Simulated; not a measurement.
# FeN: one input, then a changed one

The structure comes from a relaxation in the same program, started in the zincblende type. Whether it is a known phase or the ground state wasn't checked. The listed cell was then made from it by scaling, straining or moving an atom.

First run: DFT, PBE, all-electron PAW with datasets made for the crystal, scalar-relativistic.

Command: `dft run input.yaml --threads 1 --pin off --max-ram 3072MiB --backend cpu --events-out ev --progress --plain --runs-dir out` The run took 48 s on 1 thread of Arm Neoverse V1, with other jobs on the host.

```yaml
crystal:
  lattice:
    - [0.0, 2.1394768982, 2.1394768982]
    - [2.1394768982, 0.0, 2.1394768982]
    - [2.1394768982, 2.1394768982, 0.0]
  atoms:
    - { symbol: Fe, position: [0.0, 0.0, 0.0], spin: 3.0 }
    - { symbol: "N", position: [0.25, 0.25, 0.25] }
magnetization:
  spin_polarized: true
kpoints:
  mp_grid: { grid: [13, 13, 13] }
scf:
  occupations: { method: fermi_dirac, width: 0.05 }
hamiltonian:
  xc: pbe
  pseudopotentials: { kind: all_electron, datasets: crystal }
output:
  forces: true
  stress: true
  eigenvalues: true
  efg: { contact_densities: true }
```

Result: converged; pressure -9.87 GPa; moment 0.00 μB; 8 SCF iterations.

A second run of a changed input logged this at its end:

```
Error: YAML parse error: error: line 24 column 1: unknown field `ENCUT`, expected one of crystal, accuracy, basis, kpoints, hamiltonian, magnetization, projection, total_charge, correlation, batch, efield, external_charges, scf, relax, neb, saddle, md, ramp, phonons, dielectric, real_time, elastic, magnetic_configurations, gw, evaluate, workflow, output, checkpoint, execution
  --> <input>:24:1
   |
22 |   eigenvalues: true
23 |   efg: { contact_densities: true }
24 | ENCUT: 0.3
   | ^ unknown field `ENCUT`, expected one of crystal, accuracy, basis, kpoints, hamiltonian, magnetization, projection, total_charge, correlation, batch, efield, external_charges, scf, relax, neb, saddle, md, ramp, phonons, dielectric, real_time, elastic, magnetic_configurations, gw, evaluate, workflow, output, checkpoint, execution
```

What was wrong with the input?

A keyword of another program, by this change (others could give a like log):
```diff
@@ -13,4 +13,5 @@
 scf:
   occupations: { method: fermi_dirac, width: 0.05 }
+  max_iter: 50
 hamiltonian:
   xc: pbe
@@ -21,3 +22,4 @@
   eigenvalues: true
   efg: { contact_densities: true }
+ENCUT: 0.3
```
